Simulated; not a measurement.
**Si2Hg6O7: a short molecular-dynamics run**

A trajectory of Si2Hg6O7, a randomly packed cell with 15 atoms that was not relaxed first: 60 steps of 0.5 fs under a Langevin thermostat at 900 K.

Program: an electronic-structure code. Level of theory: DFT PBEsol, plane waves, PAW, scalar-relativistic, no spin polarisation. These are calculated values, not measurements.

**1. The starting structure**

The cell holds 15 atoms (Hg6O7Si2): a = 6.423 Å, b = 5.979 Å, c = 7.337 Å, α = 95.28°, β = 107.33°, γ = 98.71°.

Structure file:

```
CELL_PARAMETERS angstrom
6.25501 -1.06563 -1.00023
0.15976 5.95877 0.46378
-1.31024 -1.19652 7.11939
ATOMIC_POSITIONS crystal
Hg 0.27904 0.12498 0.11036
Hg 0.91314 0.70269 0.95012
Hg 0.72970 0.16023 0.03636
Hg 0.17276 0.56363 0.68512
Hg 0.54483 0.86313 0.40607
Hg 0.56066 0.34367 0.64822
Si 0.14767 0.51154 0.28276
Si 0.99769 0.13150 0.42530
O 0.70355 0.35041 0.35634
O 0.55879 0.82962 0.75569
O 0.87221 0.72345 0.32961
O 0.46213 0.44258 0.96441
O 0.93496 0.20411 0.73723
O 0.28579 0.98301 0.64647
O 0.44045 0.78629 0.00694
```

**2. Molecular dynamics**

input.yaml reads:

```yaml
crystal:
  lattice:
    - [6.255007, -1.065626, -1.000233]
    - [0.159758, 5.958774, 0.463776]
    - [-1.31024, -1.196516, 7.11939]
  atoms:
    - { symbol: Hg, position: [0.279038, 0.124983, 0.11036] }
    - { symbol: Hg, position: [0.913136, 0.70269, 0.950124] }
    - { symbol: Hg, position: [0.729703, 0.160235, 0.036357] }
    - { symbol: Hg, position: [0.172762, 0.563628, 0.685124] }
    - { symbol: Hg, position: [0.544831, 0.863133, 0.406068] }
    - { symbol: Hg, position: [0.560656, 0.343673, 0.648222] }
    - { symbol: Si, position: [0.147667, 0.511541, 0.28276] }
    - { symbol: Si, position: [0.997692, 0.131499, 0.425302] }
    - { symbol: O, position: [0.703551, 0.350411, 0.356344] }
    - { symbol: O, position: [0.558792, 0.829622, 0.755686] }
    - { symbol: O, position: [0.872208, 0.723454, 0.329614] }
    - { symbol: O, position: [0.462128, 0.442578, 0.964413] }
    - { symbol: O, position: [0.934961, 0.204115, 0.737225] }
    - { symbol: O, position: [0.285793, 0.983013, 0.646469] }
    - { symbol: O, position: [0.440453, 0.786294, 0.006941] }
kpoints:
  mp_grid: { grid: [3, 3, 2] }
magnetization:
  spin_polarized: false
scf:
  occupations: { method: gaussian, width: 0.1 }
hamiltonian:
  pseudopotentials: { kind: paw }
  xc: pbesol
basis:
  ecutwfc: 420
md:
  timestep: 0.5
  n_steps: 60
  ensemble: nvt_langevin
  temperature: 900.0
  initial_velocities: maxwell_boltzmann
  seed: 322193
```

The run is started by

```bash
dft run input.yaml --threads 2 --pin off --max-ram 2560MiB --backend cpu --events-out ev --progress --plain --runs-dir out
```

The program printed:

```text
Warning: md: disabling space-group detection — thermal motion breaks the input geometry's symmetry, so no spatial operation reduces the k-mesh or symmetrises the density; time reversal is kept, so that k and −k are solved as one point where they differ and the mesh holds both, and exact exchange and, on two spinor components, a DFT+U term hold to it where the run has them: on two components no moment then forms, and a state that bears one, which a typed moment (crystal.atoms[].spin; refused beside efield: under a hybrid functional) reaches, can lie lower, under hf by electronvolts; crystal.symmetry.detect: false (a key that needs symmetry detection or time reversal refuses this as the deck is read) with time_reversal: false beside it drops time reversal too
Warning: RAYON_NUM_THREADS=2 ignored (pool sized by the plan → 2); use --threads N
Engine: dft, aarch64-unknown-linux-gnu
Pseudopotentials: kind: paw
Pseudopotential: Hg, paw, valence charge 20, recommended cutoff 420 eV (normal), Hg.paw
Pseudopotential: Si, paw, valence charge 4, recommended cutoff 420 eV (normal), Si.paw
Pseudopotential: O, paw, valence charge 6, recommended cutoff 420 eV (normal), O.paw
Functional definition: PBEsol
  exchange = pbesol_x
  correlation = pbesol_c
Crystal: 15 atoms, lattice volume = 263.068 Å³
Basis set: ecut = 420 eV, 5139 PW (Γ), exchange–correlation on 90×80×100 points (8 copies of the dense FFT grid, shifted against one another)
Bands: 102, of which v1, the nominal top of the filled ones, is band 85 counted from 1 (84 counted from 0)
Symmetry: 1 space group operations
k-points: 10 of 18 (time reversal used)
Non-local potential: Hg, projectors of the file, l = 0: 3, l = 1: 2, l = 2: 2, l = 3: 1
Non-local potential: Si, projectors of the file, l = 0: 2, l = 1: 2, l = 2: 2
Non-local potential: O, projectors of the file, l = 0: 2, l = 1: 2, l = 2: 1
PAW form: soft (Blöchl's): semilocal exchange-correlation on the pseudo side does not see the compensation charge
PAW frozen core: Hg, regenerated for the run's functional, and the local potential with it (the file was generated under x = pbe(κ = 0.804, μ = 0.2195149727645171), c = pbe(β = 0.06672455060314922))
PAW frozen core: Si, regenerated for the run's functional, and the local potential with it (the file was generated under x = pbe(κ = 0.804, μ = 0.2195149727645171), c = pbe(β = 0.06672455060314922))
PAW frozen core: O, regenerated for the run's functional, and the local potential with it (the file was generated under x = pbe(κ = 0.804, μ = 0.2195149727645171), c = pbe(β = 0.06672455060314922))
PAW one-centre angular grid: Hg, 590 points (default); XC on 64 Gauss nodes
PAW one-centre angular grid: Si, 110 points (default); XC on 64 Gauss nodes
PAW one-centre angular grid: O, 110 points (default); XC on 64 Gauss nodes
Initial density: superposition of atomic densities (neutral atoms: chi_scale 0, normalization atom), corrected by the library's trained network
Initial wavefunctions: pseudopotential atomic-orbital guess
Functional: x = pbesol(κ = 0.804, μ = 0.12345679012345678), c = pbesol(β = 0.046)
SCF iter   1: F=—  HF=-87151.682593 eV  |F-HF|=—  |Δ(HF+E_count)|=         —  Δρ=1.56e-2  dr2=6.31e-1  ethr=1.77e-3  ⟨swp⟩=5.2  Hψ=3464  notcnv=0  defer=17
preconditioner: auto → LDOS  [metal: Δε(μ)=0.049 eV  Ē_g=9.131 eV  σ=0.100 eV  W_gap=0.26  n_scr=76 (ndim 8)  ℏωp=25.3 eV  f_vac=0.019  D(μ)=8.55/eV (n_scr^D=64)  β→1.0]
SCF iter   2: F=—  HF=-87151.605903 eV  |F-HF|=—  |Δ(HF+E_count)|=   7.67e-2  Δρ=7.49e-3  dr2=9.31e-2  ethr=3.71e-4  ⟨swp⟩=2.0  Hψ=1880  notcnv=0  defer=80
SCF iter   3: F=—  HF=-87151.588050 eV  |F-HF|=—  |Δ(HF+E_count)|=   1.79e-2  Δρ=2.27e-3  dr2=1.57e-2  ethr=5.48e-5  ⟨swp⟩=2.0  Hψ=1592  notcnv=0  defer=80
SCF iter   4: F=—  HF=-87151.585782 eV  |F-HF|=—  |Δ(HF+E_count)|=   2.27e-3  Δρ=7.94e-4  dr2=1.98e-3  ethr=9.22e-6  ⟨swp⟩=2.4  Hψ=1616  notcnv=0  defer=80
SCF iter   5: F=—  HF=-87151.585628 eV  |F-HF|=—  |Δ(HF+E_count)|=   1.54e-4  Δρ=2.33e-4  dr2=1.51e-4  ethr=1.17e-6  ⟨swp⟩=2.5  Hψ=1393  notcnv=0  defer=80
SCF iter   6: F=—  HF=-87151.585594 eV  |F-HF|=—  |Δ(HF+E_count)|=   3.37e-5  Δρ=1.05e-4  dr2=3.43e-5  ethr=8.90e-8  ⟨swp⟩=2.0  Hψ=1395  notcnv=0  defer=80
SCF iter   7: F=—  HF=-87151.585606 eV  |F-HF|=—  |Δ(HF+E_count)|=   1.18e-5  Δρ=4.04e-5  dr2=4.69e-6  ethr=2.02e-8  ⟨swp⟩=2.7  Hψ=1526  notcnv=0  defer=80
SCF iter   8: F=—  HF=-87151.585587 eV  |F-HF|=—  |Δ(HF+E_count)|=   1.84e-5  Δρ=1.52e-5  dr2=7.31e-7  ethr=2.76e-9  ⟨swp⟩=2.6  Hψ=1420  notcnv=0  defer=80
SCF iter   9: F=—  HF=-87151.585587 eV  |F-HF|=—  |Δ(HF+E_count)|=   2.78e-8  Δρ=5.48e-6  dr2=1.01e-7  ethr=4.30e-10  ⟨swp⟩=2.1  Hψ=1473  notcnv=0  defer=80
SCF iter  10: F=-87151.585587 eV  HF=-87151.585587 eV  |F-HF|=6.17e-9  |Δ(HF+E_count)|=   4.89e-9  Δρ=1.77e-6  dr2=8.76e-9  ethr=8.82e-12  ⟨swp⟩=4.0  Hψ=3071  notcnv=0
SCF 1 converged in 10 iterations: F = -87151.585587 eV  dr2 = 8.76e-9
md step     0: t =     0.00 fs  T =   840.0 K  F+E_penalty+E_count = -87151.58558726 eV  E_kin = 1.628676 eV  (10 SCF iters)
Initial density: handed on by an earlier stage of this run
Initial wavefunctions: those handed on with the density
iter 1 solved again at ethr=2.90e-6 eV; its pass at ethr=3.10e-3 eV (dr2=4.92e-3 eV) is discarded
SCF iter   1: F=—  HF=-87151.601978 eV  |F-HF|=—  |Δ(HF+E_count)|=         —  Δρ=1.60e-3  dr2=5.07e-3  ethr=2.90e-6  ⟨swp⟩=2.1  Hψ=3748  notcnv=0
preconditioner: auto → LDOS  [metal: Δε(μ)=0.058 eV  Ē_g=9.134 eV  σ=0.100 eV  W_gap=0.32  n_scr=76 (ndim 8)  ℏωp=25.3 eV  f_vac=0.017  D(μ)=8.87/eV (n_scr^D=66)  β→1.0]
SCF iter   2: F=—  HF=-87151.601464 eV  |F-HF|=—  |Δ(HF+E_count)|=   5.13e-4  Δρ=7.52e-4  dr2=7.25e-4  ethr=2.90e-6  ⟨swp⟩=2.7  Hψ=1631  notcnv=0
SCF iter   3: F=—  HF=-87151.601314 eV  |F-HF|=—  |Δ(HF+E_count)|=   1.51e-4  Δρ=2.00e-4  dr2=1.27e-4  ethr=4.27e-7  ⟨swp⟩=2.0  Hψ=1634  notcnv=0
SCF iter   4: F=—  HF=-87151.601305 eV  |F-HF|=—  |Δ(HF+E_count)|=   9.23e-6  Δρ=9.30e-5  dr2=2.71e-5  ethr=7.49e-8  ⟨swp⟩=2.0  Hψ=1434  notcnv=0
SCF iter   5: F=—  HF=-87151.601253 eV  |F-HF|=—  |Δ(HF+E_count)|=   5.16e-5  Δρ=2.96e-5  dr2=2.29e-6  ethr=1.59e-8  ⟨swp⟩=2.0  Hψ=1332  notcnv=0
SCF iter   6: F=—  HF=-87151.601269 eV  |F-HF|=—  |Δ(HF+E_count)|=   1.65e-5  Δρ=8.30e-6  dr2=1.66e-7  ethr=1.35e-9  ⟨swp⟩=1.0  Hψ=1020  notcnv=0
SCF iter   7: F=—  HF=-87151.601269 eV  |F-HF|=—  |Δ(HF+E_count)|=   1.64e-9  Δρ=3.25e-6  dr2=3.04e-8  ethr=9.79e-11  ⟨swp⟩=2.0  Hψ=1512  notcnv=0
SCF iter   8: F=-87151.601269 eV  HF=-87151.601269 eV  |F-HF|=6.14e-9  |Δ(HF+E_count)|=  5.53e-10  Δρ=1.57e-6  dr2=7.20e-9  ethr=8.82e-12  ⟨swp⟩=3.3  Hψ=2773  notcnv=0
SCF 2 converged in 8 iterations: F = -87151.601269 eV  dr2 = 7.20e-9
md step     1: t =     0.50 fs  T =   876.5 K  F+E_penalty+E_count = -87151.60126947 eV  E_kin = 1.699389 eV  (8 SCF iters)
iter 1 solved again at ethr=2.91e-6 eV; its pass at ethr=3.10e-3 eV (dr2=4.96e-3 eV) is discarded
SCF iter   1: F=—  HF=-87151.621476 eV  |F-HF|=—  |Δ(HF+E_count)|=         —  Δρ=1.57e-3  dr2=5.01e-3  ethr=2.91e-6  ⟨swp⟩=2.1  Hψ=3714  notcnv=0
preconditioner: auto → LDOS  [metal: Δε(μ)=0.060 eV  Ē_g=9.135 eV  σ=0.100 eV  W_gap=0.33  n_scr=76 (ndim 8)  ℏωp=25.3 eV  f_vac=0.017  D(μ)=8.92/eV (n_scr^D=68)  β→1.0]
SCF iter   2: F=—  HF=-87151.620962 eV  |F-HF|=—  |Δ(HF+E_count)|=   5.14e-4  Δρ=7.41e-4  dr2=7.11e-4  ethr=2.91e-6  ⟨swp⟩=2.0  Hψ=1622  notcnv=0
SCF iter   3: F=—  HF=-87151.620802 eV  |F-HF|=—  |Δ(HF+E_count)|=   1.60e-4  Δρ=2.01e-4  dr2=1.31e-4  ethr=4.18e-7  ⟨swp⟩=2.0  Hψ=1634  notcnv=0
SCF iter   4: F=—  HF=-87151.620804 eV  |F-HF|=—  |Δ(HF+E_count)|=   1.72e-6  Δρ=9.34e-5  dr2=2.68e-5  ethr=7.68e-8  ⟨swp⟩=2.0  Hψ=1379  notcnv=0
```

**3. The output, continued**

The log, continued:

```text
SCF iter   5: F=—  HF=-87151.620750 eV  |F-HF|=—  |Δ(HF+E_count)|=   5.40e-5  Δρ=3.03e-5  dr2=2.41e-6  ethr=1.58e-8  ⟨swp⟩=2.0  Hψ=1352  notcnv=0
SCF iter   6: F=—  HF=-87151.620753 eV  |F-HF|=—  |Δ(HF+E_count)|=   3.24e-6  Δρ=8.75e-6  dr2=1.93e-7  ethr=1.42e-9  ⟨swp⟩=1.0  Hψ=1020  notcnv=0
SCF iter   7: F=—  HF=-87151.620753 eV  |F-HF|=—  |Δ(HF+E_count)|=   2.15e-9  Δρ=3.61e-6  dr2=3.77e-8  ethr=1.14e-10  ⟨swp⟩=2.1  Hψ=1461  notcnv=0
SCF iter   8: F=-87151.620753 eV  HF=-87151.620753 eV  |F-HF|=7.55e-9  |Δ(HF+E_count)|=  7.28e-10  Δρ=1.73e-6  dr2=8.80e-9  ethr=8.82e-12  ⟨swp⟩=3.7  Hψ=2914  notcnv=0
SCF 3 converged in 8 iterations: F = -87151.620753 eV  dr2 = 8.80e-9
md step     2: t =     1.00 fs  T =   860.5 K  F+E_penalty+E_count = -87151.62075285 eV  E_kin = 1.668509 eV  (8 SCF iters)
[... from here on, the SCF cycles and remarks between the steps are left out ...]
md step     3: t =     1.50 fs  T =   855.7 K  F+E_penalty+E_count = -87151.64188899 eV  E_kin = 1.659139 eV  (8 SCF iters)
md step     4: t =     2.00 fs  T =   876.1 K  F+E_penalty+E_count = -87151.66577758 eV  E_kin = 1.698610 eV  (8 SCF iters)
md step     5: t =     2.50 fs  T =   897.5 K  F+E_penalty+E_count = -87151.69369944 eV  E_kin = 1.740154 eV  (5 SCF iters)
md step     6: t =     3.00 fs  T =   886.7 K  F+E_penalty+E_count = -87151.72381920 eV  E_kin = 1.719193 eV  (5 SCF iters)
md step     7: t =     3.50 fs  T =   881.2 K  F+E_penalty+E_count = -87151.75692118 eV  E_kin = 1.708499 eV  (5 SCF iters)
md step     8: t =     4.00 fs  T =   934.9 K  F+E_penalty+E_count = -87151.79461867 eV  E_kin = 1.812770 eV  (5 SCF iters)
md step     9: t =     4.50 fs  T =   965.8 K  F+E_penalty+E_count = -87151.83710107 eV  E_kin = 1.872656 eV  (5 SCF iters)
md step    10: t =     5.00 fs  T =  1002.6 K  F+E_penalty+E_count = -87151.88267355 eV  E_kin = 1.943849 eV  (9 SCF iters)
md step    11: t =     5.50 fs  T =  1019.9 K  F+E_penalty+E_count = -87151.93043856 eV  E_kin = 1.977396 eV  (4 SCF iters)
md step    12: t =     6.00 fs  T =  1030.8 K  F+E_penalty+E_count = -87151.98282903 eV  E_kin = 1.998649 eV  (4 SCF iters)
md step    13: t =     6.50 fs  T =   991.8 K  F+E_penalty+E_count = -87152.03870843 eV  E_kin = 1.923086 eV  (5 SCF iters)
md step    14: t =     7.00 fs  T =  1016.3 K  F+E_penalty+E_count = -87152.09686008 eV  E_kin = 1.970456 eV  (4 SCF iters)
md step    15: t =     7.50 fs  T =  1087.2 K  F+E_penalty+E_count = -87152.15927754 eV  E_kin = 2.108067 eV  (5 SCF iters)
md step    16: t =     8.00 fs  T =  1101.8 K  F+E_penalty+E_count = -87152.22587915 eV  E_kin = 2.136253 eV  (6 SCF iters)
md step    17: t =     8.50 fs  T =  1124.8 K  F+E_penalty+E_count = -87152.29554827 eV  E_kin = 2.180793 eV  (4 SCF iters)
md step    18: t =     9.00 fs  T =  1194.8 K  F+E_penalty+E_count = -87152.37146067 eV  E_kin = 2.316551 eV  (4 SCF iters)
md step    19: t =     9.50 fs  T =  1263.5 K  F+E_penalty+E_count = -87152.45353502 eV  E_kin = 2.449788 eV  (5 SCF iters)
md step    20: t =    10.00 fs  T =  1306.2 K  F+E_penalty+E_count = -87152.54073277 eV  E_kin = 2.532583 eV  (9 SCF iters)
md step    21: t =    10.50 fs  T =  1330.7 K  F+E_penalty+E_count = -87152.63367673 eV  E_kin = 2.580042 eV  (5 SCF iters)
md step    22: t =    11.00 fs  T =  1332.3 K  F+E_penalty+E_count = -87152.73038164 eV  E_kin = 2.583241 eV  (5 SCF iters)
md step    23: t =    11.50 fs  T =  1351.7 K  F+E_penalty+E_count = -87152.83061569 eV  E_kin = 2.620881 eV  (5 SCF iters)
md step    24: t =    12.00 fs  T =  1390.3 K  F+E_penalty+E_count = -87152.93458077 eV  E_kin = 2.695569 eV  (5 SCF iters)
md step    25: t =    12.50 fs  T =  1440.9 K  F+E_penalty+E_count = -87153.04372545 eV  E_kin = 2.793777 eV  (4 SCF iters)
md step    26: t =    13.00 fs  T =  1531.8 K  F+E_penalty+E_count = -87153.16104545 eV  E_kin = 2.969916 eV  (4 SCF iters)
md step    27: t =    13.50 fs  T =  1596.0 K  F+E_penalty+E_count = -87153.28657204 eV  E_kin = 3.094464 eV  (4 SCF iters)
md step    28: t =    14.00 fs  T =  1675.3 K  F+E_penalty+E_count = -87153.41967034 eV  E_kin = 3.248176 eV  (5 SCF iters)
md step    29: t =    14.50 fs  T =  1754.8 K  F+E_penalty+E_count = -87153.55939371 eV  E_kin = 3.402394 eV  (4 SCF iters)
md step    30: t =    15.00 fs  T =  1882.4 K  F+E_penalty+E_count = -87153.70555729 eV  E_kin = 3.649762 eV  (9 SCF iters)
md step    31: t =    15.50 fs  T =  1922.4 K  F+E_penalty+E_count = -87153.85746633 eV  E_kin = 3.727323 eV  (5 SCF iters)
md step    32: t =    16.00 fs  T =  1994.8 K  F+E_penalty+E_count = -87154.01362128 eV  E_kin = 3.867800 eV  (5 SCF iters)
md step    33: t =    16.50 fs  T =  2103.8 K  F+E_penalty+E_count = -87154.17461623 eV  E_kin = 4.078994 eV  (5 SCF iters)
md step    34: t =    17.00 fs  T =  2158.8 K  F+E_penalty+E_count = -87154.34023360 eV  E_kin = 4.185636 eV  (4 SCF iters)
md step    35: t =    17.50 fs  T =  2256.0 K  F+E_penalty+E_count = -87154.51202242 eV  E_kin = 4.374075 eV  (5 SCF iters)
md step    36: t =    18.00 fs  T =  2376.2 K  F+E_penalty+E_count = -87154.69101796 eV  E_kin = 4.607150 eV  (5 SCF iters)
md step    37: t =    18.50 fs  T =  2389.1 K  F+E_penalty+E_count = -87154.87642556 eV  E_kin = 4.632290 eV  (5 SCF iters)
md step    38: t =    19.00 fs  T =  2451.3 K  F+E_penalty+E_count = -87155.06680810 eV  E_kin = 4.752782 eV  (5 SCF iters)
md step    39: t =    19.50 fs  T =  2507.1 K  F+E_penalty+E_count = -87155.26107587 eV  E_kin = 4.860923 eV  (4 SCF iters)
md step    40: t =    20.00 fs  T =  2586.7 K  F+E_penalty+E_count = -87155.46087295 eV  E_kin = 5.015405 eV  (9 SCF iters)
md step    41: t =    20.50 fs  T =  2647.9 K  F+E_penalty+E_count = -87155.66619014 eV  E_kin = 5.134054 eV  (5 SCF iters)
md step    42: t =    21.00 fs  T =  2690.0 K  F+E_penalty+E_count = -87155.87552012 eV  E_kin = 5.215723 eV  (4 SCF iters)
md step    43: t =    21.50 fs  T =  2720.9 K  F+E_penalty+E_count = -87156.08544257 eV  E_kin = 5.275531 eV  (4 SCF iters)
md step    44: t =    22.00 fs  T =  2803.6 K  F+E_penalty+E_count = -87156.29609449 eV  E_kin = 5.435916 eV  (4 SCF iters)
md step    45: t =    22.50 fs  T =  2986.7 K  F+E_penalty+E_count = -87156.51077250 eV  E_kin = 5.790820 eV  (5 SCF iters)
md step    46: t =    23.00 fs  T =  3073.8 K  F+E_penalty+E_count = -87156.72771373 eV  E_kin = 5.959781 eV  (5 SCF iters)
md step    47: t =    23.50 fs  T =  3162.4 K  F+E_penalty+E_count = -87156.94351664 eV  E_kin = 6.131631 eV  (5 SCF iters)
md step    48: t =    24.00 fs  T =  3259.3 K  F+E_penalty+E_count = -87157.15791993 eV  E_kin = 6.319451 eV  (4 SCF iters)
md step    49: t =    24.50 fs  T =  3340.0 K  F+E_penalty+E_count = -87157.37036818 eV  E_kin = 6.475983 eV  (4 SCF iters)
md step    50: t =    25.00 fs  T =  3432.7 K  F+E_penalty+E_count = -87157.57767792 eV  E_kin = 6.655713 eV  (8 SCF iters)
md step    51: t =    25.50 fs  T =  3555.3 K  F+E_penalty+E_count = -87157.77802628 eV  E_kin = 6.893433 eV  (4 SCF iters)
md step    52: t =    26.00 fs  T =  3582.9 K  F+E_penalty+E_count = -87157.96789689 eV  E_kin = 6.946819 eV  (5 SCF iters)
md step    53: t =    26.50 fs  T =  3604.1 K  F+E_penalty+E_count = -87158.14283815 eV  E_kin = 6.987986 eV  (4 SCF iters)
md step    54: t =    27.00 fs  T =  3612.7 K  F+E_penalty+E_count = -87158.29926293 eV  E_kin = 7.004658 eV  (4 SCF iters)
md step    55: t =    27.50 fs  T =  3687.7 K  F+E_penalty+E_count = -87158.43376565 eV  E_kin = 7.149999 eV  (4 SCF iters)
md step    56: t =    28.00 fs  T =  3663.2 K  F+E_penalty+E_count = -87158.53911095 eV  E_kin = 7.102600 eV  (5 SCF iters)
md step    57: t =    28.50 fs  T =  3649.0 K  F+E_penalty+E_count = -87158.60834988 eV  E_kin = 7.075111 eV  (4 SCF iters)
md step    58: t =    29.00 fs  T =  3556.4 K  F+E_penalty+E_count = -87158.63843409 eV  E_kin = 6.895505 eV  (4 SCF iters)
md step    59: t =    29.50 fs  T =  3625.6 K  F+E_penalty+E_count = -87158.62564621 eV  E_kin = 7.029692 eV  (4 SCF iters)
iter 1 solved again at ethr=1.99e-5 eV; its pass at ethr=3.10e-3 eV (dr2=3.38e-2 eV) is discarded
SCF iter   1: F=—  HF=-87158.573852 eV  |F-HF|=—  |Δ(HF+E_count)|=         —  Δρ=3.89e-3  dr2=4.18e-2  ethr=1.99e-5  ⟨swp⟩=2.0  Hψ=4517  notcnv=0
preconditioner: auto → LDOS  [metal: Δε(μ)=0.032 eV  Ē_g=10.006 eV  σ=0.100 eV  W_gap=0.18  n_scr=76 (ndim 8)  ℏωp=25.3 eV  f_vac=0.039  D(μ)=4.78/eV (n_scr^D=26)  β→1.0]
SCF iter   2: F=—  HF=-87158.570566 eV  |F-HF|=—  |Δ(HF+E_count)|=   3.29e-3  Δρ=2.93e-3  dr2=2.11e-2  ethr=1.99e-5  ⟨swp⟩=2.0  Hψ=1651  notcnv=0
SCF iter   3: F=—  HF=-87158.566752 eV  |F-HF|=—  |Δ(HF+E_count)|=   3.81e-3  Δρ=3.89e-4  dr2=5.63e-4  ethr=1.24e-5  ⟨swp⟩=2.0  Hψ=1624  notcnv=0
SCF iter   4: F=—  HF=-87158.566667 eV  |F-HF|=—  |Δ(HF+E_count)|=   8.54e-5  Δρ=1.05e-4  dr2=4.77e-5  ethr=3.31e-7  ⟨swp⟩=2.1  Hψ=1610  notcnv=0
SCF iter   5: F=—  HF=-87158.566642 eV  |F-HF|=—  |Δ(HF+E_count)|=   2.46e-5  Δρ=3.25e-5  dr2=4.25e-6  ethr=2.81e-8  ⟨swp⟩=2.0  Hψ=1506  notcnv=0
SCF iter   6: F=—  HF=-87158.566662 eV  |F-HF|=—  |Δ(HF+E_count)|=   1.93e-5  Δρ=1.19e-5  dr2=4.91e-7  ethr=2.50e-9  ⟨swp⟩=2.0  Hψ=1526  notcnv=0
SCF iter   7: F=—  HF=-87158.566661 eV  |F-HF|=—  |Δ(HF+E_count)|=   3.85e-8  Δρ=4.27e-6  dr2=6.42e-8  ethr=2.89e-10  ⟨swp⟩=2.0  Hψ=1539  notcnv=0
SCF iter   8: F=-87158.566661 eV  HF=-87158.566661 eV  |F-HF|=2.81e-9  |Δ(HF+E_count)|=   8.51e-9  Δρ=1.38e-6  dr2=5.54e-9  ethr=8.82e-12  ⟨swp⟩=4.0  Hψ=3306  notcnv=0
SCF 61 converged in 8 iterations: F = -87158.566661 eV  dr2 = 5.54e-9
md step    60: t =    30.00 fs  T =  3519.7 K  F+E_penalty+E_count = -87158.56666148 eV  E_kin = 6.824374 eV  (8 SCF iters)
SCF converged after 8 iterations
Free energy (F): -87158.566661 eV
Harris-Foulkes:  -87158.566661 eV  (|F-HF|=2.81e-9)
Internal energy: -87158.543313 eV  (E = F + TS)
E sigma→0 (E₀):  -87158.554987 eV
Entropy (-TS):   -0.023348 eV (-1.557 meV/atom)
Fermi energy:    8.530733 eV
--- Per-component energies (eV) ---
  E_band       = -2879.313377
  E_kinetic    = 4880.680694
  E_local      = -21209.533166  (includes V_loc(G=0)·N_el)
  E_nonlocal   = 855.881402
  E_hartree    = 8893.714535
  E_xc         = -1912.024604
  E_vxc        = -2290.175742  (∫ρ·V_xc dr)
  E_paw        = -60859.702796  (= ΣΔE_a)
  E_vpaw       = -2903.614742  (= ΣTr[D̂ρ^β])
  E_aug_tail   = 0.021591  (compensation charges beyond the density's cutoff)
  E_ewald      = -17809.863015
  E_core_change = 2.282044  (= ΣΔE_core)
  E_smearing   = -0.023348  (= −TS)
  E_closure    = -0.000000  (closes the sum)
  Σ components = -87158.566661   (vs F -87158.566661, Δ=0.00e0)
--- Forces (eV/Å), atoms counted from 1 ---
  atom   1  Hg     0.02311350     0.92927189    -0.32779483
  atom   2  Hg    -0.59233670     0.22364878    -0.37059914
  atom   3  Hg     0.14912970     0.38484741    -0.01737652
  atom   4  Hg     1.10666040     0.68692909     0.76552338
  atom   5  Hg     0.00964027    -0.22233755     0.16201420
  atom   6  Hg     0.08808689     0.08973560     0.81636034
  atom   7  Si    -1.23537395     1.84081847     0.78370670
  atom   8  Si     2.66249231    -3.02578398    -5.71131549
  atom   9  O     -0.31261245    -0.73163300    -0.47458361
  atom  10  O      0.57750895    -0.42524181    -0.66066849
  atom  11  O      0.54599563    -0.97588811     0.46770396
  atom  12  O      0.63426078    -0.30065445    -0.86185798
  atom  13  O     -2.89775643     0.90768251     5.78434105
  atom  14  O     -0.18840709     0.72565869    -1.35461864
  atom  15  O     -0.57041831    -0.10705560     0.99917352
  max |Σ_I F_I| component: 1.65e-5 eV/Å
--- MD trajectory: 60 steps, t = 0.0 → 30.0 fs ---
  final state: T = 3519.7 K   F+E_penalty+E_count = -87158.56666148 eV   E_kin = 6.824374 eV
```

It took 16 min on 2 threads of Arm Neoverse N1, shared host; peak memory 0.96 GiB.

[end of part 1 of 2]
